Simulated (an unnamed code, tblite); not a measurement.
Li2IF: GFN1-xTB, run from Python

These are simulated results from tblite 0.8.0, not measurements. The cell was built from a prototype and was relaxed with r2SCAN in plane waves (unnamed code). It may be hypothetical. All runs are without spin polarisation.

It is tetragonal, P4/mmm (No. 123); conventional cell a = 3.888 Å, c = 5.178 Å, 19.57 Å³ an atom. F is surrounded by 6 Li at 2.59–2.75 Å; Li is surrounded by 2 F at 2.59 Å and 4 I at 2.75 Å; I is surrounded by 6 Li at 2.59–2.75 Å; Li is surrounded by 2 I at 2.59 Å and 4 F at 2.75 Å.

tblite solves periodic systems at the zone centre alone, so the script builds a cluster of 3×3×2 conventional cells (72 atoms), which folds in a coarse mesh of k points.

Input script:

```python
import json
from ase import Atoms
from ase.build import make_supercell
from ase.units import Bohr, GPa, Hartree
from tblite.interface import Calculator

atoms = Atoms(['F', 'Li', 'I', 'Li'],
              cell=[[3.88842016, 0.0, 0.0], [0.0, 3.88842016, 0.0], [0.0, 0.0, 5.17752872]],
              scaled_positions=[[0.0, 0.0, 0.0], [0.0, 0.0, 0.5], [0.5, 0.5, 0.5], [0.5, 0.5, 0.0]],
              pbc=True)
cluster = make_supercell(atoms, [[3, 0, 0], [0, 3, 0], [0, 0, 2]])
calc = Calculator('GFN1-xTB', cluster.numbers, cluster.positions / Bohr, lattice=cluster.cell[:] / Bohr, periodic=cluster.pbc)
calc.set('temperature', 0.02 / Hartree)
calc.set('max-iter', 150)
res = calc.singlepoint()
levels = res.get('orbital-energies') * Hartree
nv = round(res.get('orbital-occupations').sum() / 2)
cells = len(cluster) // len(atoms)
out = {'energy_per_cell': res.get('energy') * Hartree / cells, 'homo': levels[nv - 1], 'lumo': levels[nv],
       'stress': (-res.get('virial') * Hartree / cluster.get_volume() / GPa).tolist(), 'charges': res.get('charges')[:len(atoms)].tolist(), 'electrons': 2 * nv / cells}
json.dump(out, open('results.json', 'w'))
for key, value in out.items():
    print(key, value)
```

Command: `python run.py`.

What it printed:

```
------------------------------------------------------------
  cycle        total energy    energy error   density error
------------------------------------------------------------
      1     -179.4038377281  -1.7941624E+02   5.7473743E-01
      2     -180.2461787671  -8.4234104E-01   3.4933220E-01
      3     -180.3022441384  -5.6065371E-02   8.4403962E-02
      4     -180.4326723483  -1.3042821E-01   2.7926360E-02
      5     -180.4353779691  -2.7056209E-03   2.6796405E-03
      6     -180.4354638930  -8.5923901E-05   2.0429465E-03
      7     -180.4355441881  -8.0295058E-05   5.1854636E-04
      8     -180.4355468800  -2.6919364E-06   2.4322826E-04
      9     -180.4355481785  -1.2984626E-06   3.6361136E-06
     10     -180.4355481788  -2.9399416E-10   4.7956164E-07
------------------------------------------------------------

energy_per_cell -272.7722974450354
homo -12.534845946892249
lumo -10.968145707377944
stress [[3.9558411998585985, 9.579064778514714e-08, -7.946543812641152e-07], [9.579064781946634e-08, 3.955841199858644, -7.946543735428348e-07], [-7.946543812719791e-07, -7.946543735394983e-07, 0.6837455652113814]]
charges [-0.5789083174309106, 0.20394089593241926, 0.08711552960819169, 0.28787524736603365]
electrons 16.0
```

The cycle table is in hartree for the whole cluster, and the lines after it are in eV (the energy for one cell). The printed stress is in GPa and positive in compression, and the pressure is its mean diagonal.

GFN1-xTB gives a gap of 1.57 eV. On the same cell, plane-wave PBE (unnamed code, 6×6×6 k points and the special points) gives a gap of 4.25 eV and r2SCAN a gap of 4.81 eV; on shared hosts these took about 3.8 and 9.7 core-seconds on the 4-atom cell. Spin-orbit coupling, left out in all these runs, can cut or reorder the gap by tenths of an eV, up to about 1 eV with Pb or Bi. xTB was fitted to molecules, so gaps, charges and pressures of solids can be far off, and the gap also depends on the size of the cluster.

The same script was run on cells scaled at fixed shape and fractional coordinates:

```tsv
volume (Å³/atom)	energy (meV/atom)	pressure (GPa, positive in compression)	gap (eV)
17.22	98.9	11.69	1.58
18.40	33.5	6.48	1.67
19.57	0.0	2.87	1.57
20.75	-11.2	0.32	1.42
21.92	-6.6	-1.47	1.29
```

A Birch-Murnaghan fit puts the minimum at 20.93 Å³/atom, 6.9 % above the given cell, with a bulk modulus of 35.7 GPa at fixed shape.

xTB was fitted mostly to molecules, and a small cluster samples few k points, so gaps, pressures and kinks along a curve can be far from a solid's.

Spin-orbit coupling is left out, which matters wherever the heavy atoms make up the band edges.
